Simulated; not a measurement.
These are results of DFT PBE, scalar-relativistic, plane waves, PAW, not measurements. Settings: cutoff 420 eV, Γ-centred meshes spaced at most about 0.3 Å⁻¹, and about 0.25 Å⁻¹ or finer for metals (2π included), Gaussian smearing. Spin is collinear in cells that carry moments; the others ran without spin or lost their moments.

These are static total energies at zero pressure.

Compare these two cells of Sr2NbO2, each relaxed at this level.

A. (parallel moments up to 0.8 μB)

```
Sr Nb O
1.0
     3.61561    0.00000    0.00000
    -1.80780    3.13121    0.00000
     0.00000    0.00000    8.76994
Sr Nb O
2 1 2
Direct
  0.66667 0.33333 0.21497
  0.33333 0.66667 0.78503
  0.00000 0.00000 0.50000
  0.66667 0.33333 0.61111
  0.33333 0.66667 0.38889
```

B. (no moments)

```
Sr Nb O
1.0
    -2.20255    2.20255    4.99664
     2.20255   -2.20255    4.99664
     2.20255    2.20255   -4.99664
Sr Nb O
2 1 2
Direct
  0.75000 0.25000 0.50000
  0.25000 0.75000 0.50000
  0.00000 0.00000 0.00000
  0.50000 0.00000 0.50000
  0.00000 0.50000 0.50000
```

Question: Which is lower in energy, and by how much?

Answer: A is lower, by 0.30 eV/atom. A has space group P-3m1 (No. 164), 19.9 Å³/atom and no gap on its mesh; B has space group I4/mmm (No. 139), 19.4 Å³/atom and no gap. Counting O atoms around Nb and Sr (those within 1.25 times the shortest such distance or 1.15 times the sum of covalent radii, 1.27 where that leaves under three), A has Sr 3, Nb 6 and B has Sr 2, Nb 4. Their magnetic states differ too, which can make part of the margin. In A, Sr has 3 O at 2.59 Å and 3 Nb at 3.26 Å; around Nb lie 6 O at 2.30 Å and 6 Sr at 3.26 Å; O is surrounded by 3 Nb at 2.30 Å, 3 Sr at 2.59 Å and 3 O at 2.86 Å. In B, Sr is surrounded by 2 O at 2.50 Å, 4 Sr at 3.11 Å and 4 Nb at 3.33 Å; around Nb lie 4 O at 2.20 Å and 8 Sr at 3.33 Å; O has 2 Nb at 2.20 Å and 2 Sr at 2.50 Å. Both come from invented guesses. The lowest form computed isn't among them: it has space group Cmmm (No. 65), 22.5 Å³/atom and lies 0.35 eV/atom below the best shown.

In I4/mmm an odd number of electrons in the primitive cell allows no gap without spin; a larger cell or a magnetic state could open one. A magnetic state wasn't ruled out in cells without spin, among them I4/mmm. The magnetic state reached may not be the lowest. Cells relaxed within their symmetry can be saddle points. Some types were kept out of the candidates beforehand, so the set may lack a known form.
